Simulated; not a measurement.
Method: DFT PBE, scalar-relativistic, plane waves, PAW. Settings: cutoff 420 eV, Γ-centred meshes spaced at most about 0.3 Å⁻¹, and about 0.25 Å⁻¹ or finer for metals (2π included), Gaussian smearing. No spin polarisation.

All energies are static (0 K, no zero-point motion).

Two forms of Sn2GeO2 were relaxed alike.

A. Space group P4mm (No. 99), tetragonal, a = 3.843 Å, c = 6.357 Å. Sn on its first site is surrounded by 4 O at 2.14 Å and 1 Ge at 2.72 Å; around Sn on its second site lie 4 O at 2.43 Å and 4 Ge at 2.98 Å; Ge is surrounded by 1 Sn at 2.72 Å and 4 Sn at 2.98 Å; O is surrounded by 2 Sn at 2.14 Å, 2 Sn at 2.43 Å and 4 O at 2.72 Å.

B. Space group I4/mmm (No. 139), tetragonal, a = 3.693 Å, c = 12.879 Å. Sn is surrounded by 4 O at 2.22 Å and 4 Ge at 3.28 Å; Ge has 8 Sn at 3.28 Å, 4 Ge at 3.69 Å and 8 O at 3.71 Å; O has 4 Sn at 2.22 Å, 4 O at 2.61 Å, 4 O at 3.69 Å and 4 Ge at 3.71 Å.

Question: Which would you expect to be lower, and how large is the difference?

Answer: They are level within the accuracy (2 meV/atom apart, with B the lower in these runs). A has space group P4mm (No. 99), 18.8 Å³/atom and no gap on its mesh; B has space group I4/mmm (No. 139), 17.6 Å³/atom and no gap. The shortest distance is 2.14 Å (Sn–O) in A and 2.22 Å (Sn–O) in B. Both come from invented guesses.

The k mesh leaves some 4 meV/atom of noise in the energy of each metallic cell. The zero gap of I4/mmm may come from the functional, which often closes small gaps. Cells relaxed within their symmetry can be saddle points.
